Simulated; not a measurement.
A generator proposed this cell of Cd3HgSe4.

```
Cd Hg Se
1.0
     4.21667    0.00000    0.00000
     0.00000    4.21667    0.00000
     0.00000    0.00000   11.92655
Cd Hg Se
3 1 4
Direct
  0.00000 0.00000 0.00000
  0.50000 0.50000 0.25000
  0.50000 0.50000 0.75000
  0.00000 0.00000 0.50000
  0.50000 0.00000 0.12500
  0.00000 0.50000 0.37500
  0.50000 0.00000 0.62500
  0.00000 0.50000 0.87500
```

All numbers below come from DFT PBE, scalar-relativistic, plane waves, PAW. Cutoff 420 eV; k points 4×4×2 on the computed 8-atom cell (Γ-centred); Gaussian smearing, width 0.10 eV; no spin polarisation.

The zero of energy is the elements' standard structures at the same level; no fitted shifts are applied. The references include crystalline Hg.

**Question.** How far from equilibrium is it?

**Answer.** The pressure is 7.4 GPa (the mean over three directions, positive in compression), the largest force is 0.24 eV/Å, and the energy is −0.45 eV/atom against the elements. The shortest distance is 2.58 Å.

**Question.** How much does it gain on relaxing, and where does it end?

**Answer.** Relaxing gains about 0.08 eV/atom in 8 ionic steps and ends at −0.527 eV/atom on the finer mesh. The symmetry stays P-4m2 (No. 115). The volume per atom grows by 13.0 %, from 26.5 to 30.0 Å³. The shortest distance goes from 2.58 Å (Cd–Se and Hg–Se) to 2.68 Å (Cd–Se). Conventional cell: a = 4.398 Å, c = 12.393 Å. Cd on a site of symmetry -4m2 has 4 Se at 2.68 Å; around Hg lie 4 Se at 2.71 Å; around Se on its first site lie 4 Cd at 2.68 Å; 2 more sites not described.

The last run used an 8×8×4 mesh (in the run's order of axes) for its 8-atom cell and Gaussian smearing of 0.01 eV. Spin–orbit coupling, which can matter for Hg, is left out. The reference form of Se is held partly by dispersion forces, which this level lacks. The relaxation can't lower the symmetry of the start. A structure relaxed within its symmetry needn't be a true minimum.

Wall times with 8 atoms in the input, where recorded: PBE single point, 30 s; PBE cell relaxation (2 runs), 2.7 to 11 min each. They ran on one thread of Intel Xeon at 2.5 GHz (Skylake/Cascade Lake). Launch command: `dft run input.yaml --threads 1 --pin off --max-ram 2560MiB --backend cpu --events-out ev --progress --plain --runs-dir out`. Each time covers all that its run computed. The hosts were shared with other jobs. The program was a development build.
